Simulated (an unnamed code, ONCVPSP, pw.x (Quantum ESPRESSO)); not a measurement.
pw.x on bcc Ta: one setting changed

Potential: optimised norm-conserving Vanderbilt (ONCV), ONCVPSP 4.0.1.1 (patched build), LDA (Perdew-Wang 92); core [Kr] 4d10 4f14, reference 5s2 5p6 5d3 6s2; waves: 5s+6s: rc 1.90 bohr, ncon 5, nbas 10, qcut 4.9 1/bohr, 2 projectors; 5p: rc 1.60 bohr, ncon 3, nbas 7, qcut 7.9 1/bohr, 1 projector; 5d: rc 2.30 bohr, ncon 4, nbas 8, qcut 6.5 1/bohr, 1 projector; f scattering state at 0.37 Ha: rc 2.50 bohr, ncon 4, nbas 9, qcut 5.1 1/bohr, 2 projectors, debl 3.3 Ha; local part: polynomial inside 1.25 bohr (lpopt 5, dvloc0 4 Ha); core correction: none.

The reference run (k-mesh 14³, cutoffs 160/640 Ry, Fermi–Dirac 0.01 Ry, mixing_beta 0.4, conv_thr 1e-9, no spin) gives -0.93 GPa at 17.128 Å³/atom, where all-electron LAPW gives 1.38 GPa. This run, with its own iteration cap, changes electron_maxstep to 2, a wrong or extreme entry chosen on purpose.

```
&control
  calculation='scf', prefix='x', pseudo_dir='./', outdir='./tmp', tstress=.true., disk_io='none'
/
&system
  ibrav=0, nat=1, ntyp=1, ecutwfc=160, ecutrho=640, nbnd=14,
  occupations='smearing', smearing='fd', degauss=0.01
/
&electrons
  conv_thr=1e-09, mixing_beta=0.4, electron_maxstep=2
/
ATOMIC_SPECIES
Ta 1.0 Ta.UPF
CELL_PARAMETERS angstrom
  -1.62386113 1.62386113 1.62386113
  1.62386113 -1.62386113 1.62386113
  1.62386113 1.62386113 -1.62386113
ATOMIC_POSITIONS crystal
Ta 0.0000 0.0000 0.0000
K_POINTS automatic
14 14 14 0 0 0
```

```bash
pw.x < Ta.scf.in > Ta.scf.out
```

Q: How does the run end?

A: It does not reach self-consistency within its iteration cap.

```
Message from routine setup:
     using ibrav=0 with symmetry is DISCOURAGED, use correct ibrav instead
     lattice parameter (alat)  =       5.3151  a.u.
     unit-cell volume          =     115.5855 (a.u.)^3
     number of electrons       =        13.00
     number of Kohn-Sham states=           14
     kinetic-energy cutoff     =     160.0000  Ry
     charge density cutoff     =     640.0000  Ry
     scf convergence threshold =      1.0E-09
     Exchange-correlation= SLA  PW   NOGX NOGC
     number of k points=   104  Fermi-Dirac smearing, width (Ry)=  0.0100
     iteration #  1     ecut=   160.00 Ry     beta= 0.40
     total energy              =    -117.46547568 Ry
     estimated scf accuracy    <       0.01992108 Ry
     iteration #  2     ecut=   160.00 Ry     beta= 0.40
     total energy              =    -117.46524183 Ry
     estimated scf accuracy    <       0.00326030 Ry
     convergence NOT achieved after   2 iterations: stopping
     Message from routine punch:
     Nothing written, as per user request (disk_io='none')
```

The run took about 65 s on one core of a shared host (Neoverse-N1, 64 threads, 124 GiB, load 53).

The version of Quantum ESPRESSO was 7.5.
